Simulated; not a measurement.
Level of theory: DFT PBE, scalar-relativistic, plane waves, PAW. All cells share a 420 eV cutoff and Γ-centred k meshes spaced at most about 0.3 Å⁻¹ (about 0.25 or finer for metals, 2π included). Spin is collinear.

Each guess is relaxed in cell and atoms at zero pressure, on a coarse mesh first where it starts far from rest and then on a converged one. The steps can't lower the symmetry of the start, but it can rise. Energies are static (0 K, no zero-point motion).

Two unrelaxed guesses for ZnO5:

A.

```xyz
6
Lattice="2.6425 0.0000 0.0000 -1.3213 2.2885 0.0000 0.0000 0.0000 13.2229" Properties=species:S:1:pos:R:3 pbc="T T T"
Zn    0.0000    0.0000    0.0000
O     1.3213    0.7628    2.2447
O     0.0000    0.0000    4.4081
O     1.3213    0.7628    6.6115
O     0.0000    0.0000    8.8148
O     1.3213    0.7628   10.9782
```

B.

```xyz
6
Lattice="0.0000 3.0427 3.0427 3.0427 0.0000 3.0427 3.0427 3.0427 0.0000" Properties=species:S:1:pos:R:3 pbc="T T T"
Zn    0.0000    0.0000    0.0000
O     4.5641    4.5641    4.5641
O     3.7975    3.7975    2.2879
O     3.7975    2.2879    3.7975
O     2.2879    2.2879    2.2879
O     2.2879    3.7975    3.7975
```

**Question.** Where do they end, and which end is lower?

**Answer.** A ends lower, by 257 meV/atom. A: P-6m2 at 13.3 Å³/atom → P-6m2 at 14.8 Å³/atom; B: F-43m at 9.4 Å³/atom → F-43m at 9.3 Å³/atom. Counting O atoms around Zn (those within 1.25 times the shortest such distance or 1.15 times the sum of covalent radii, 1.27 where that leaves under three; the shortest distance is added where it exceeds 1.18 times the sum of covalent radii), the end of A has Zn 6 and the end of B has Zn 16 from 2.5 Å. End of A. Conventional cell: a = 3.135 Å, c = 10.462 Å. Zn has 6 O at 2.09 Å; O on a site of symmetry 3m has 3 Zn at 2.09 Å and 1 O at 2.09 Å; around O on a second site of symmetry 3m lie 3 O at 2.18 Å and 1 O at 2.43 Å (long against the sum of covalent radii); 1 more site not described. End of B. Conventional cell: a = 6.063 Å. Zn has 16 O at 2.51–2.63 Å; around O on a site of symmetry -43m lie 12 O at 2.51 Å and 4 Zn at 2.63 Å; around O on a site of symmetry 3m lie 6 O at 2.14 Å, 3 O at 2.51 Å and 3 Zn at 2.51 Å.

Ends held by symmetry can be saddle points. Neither end is the lowest form computed: that has space group P3m1 (No. 156) and lies 1.56 eV/atom below the better end. Even the lowest of the cells shown lies +1.16 eV/atom against the elements. No dispersion correction is applied, so the spacing and binding between layers, chains or molecules are poorly described (P-6m2), and this can change margins and order among such cells. Another magnetic order may lie lower. Some types were kept out of the candidates beforehand, so the set may lack a known form.
